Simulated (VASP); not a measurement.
Runs of VASP 6.6.1 on RbH3O2. Symmetry: P-3m1, No. 164, trigonal system. Conventional cell: a = 4.051 Å, b = 4.051 Å, c = 4.336 Å, α = 90.00°, β = 90.00°, γ = 120.00°. Rb (site symmetry -3m) is surrounded by 6 O at 2.96 Å and 12 H at 2.97 Å. Around H (site symmetry 2/m) lie 2 O at 1.22 Å. Around O (site symmetry 3m) lie 3 H at 1.22 Å. The cell was built by a generator and needn't be a form met in nature.

```tsv
task	level	cell	cutoff (eV)	gap on the mesh (eV)	pressure (GPa)	relaxed volume (Å³/atom)
relaxation of cell and atoms	r2SCAN+rVV10	relaxed	600	5.02	0.1	9.97
single point	r2SCAN+rVV10	P-3m1, 10.01 Å³/atom	520	4.99	0.1	-
single point	PBEsol	P-3m1, 10.27 Å³/atom	520	4.27	0.1	-
relaxation of cell and atoms	PBEsol	relaxed	600	4.27	0.0	(a)
```

Alike in all rows: potentials or basis VASP PAW PBE potentials, release 64 (Rb_sv, H, O); no spin polarisation; k mesh 6 × 6 × 6; smearing fermi-dirac 0.03 eV.

Q: Estimate the missing entries.

A: (a) 10.26.

Caveats: the PAW data sets were made with another functional, which shifts forces and pressure a little.

A k mesh can miss the band edges, and the runs leave out spin-orbit coupling on Rb.

Cost: 4 timed runs behind this (inputs of 6 atoms) took 23 s to 12 min of wall time each, on one MPI rank of Intel Xeon 6975P-C (Granite Rapids). Among them: PBEsol single point, 23 s; PBEsol cell relaxation, 2 min. Launch command: `mpirun -np 1 vasp_std > vasp.out`. This isn't a like-for-like benchmark. The hosts were shared with other jobs, which can slow a run.
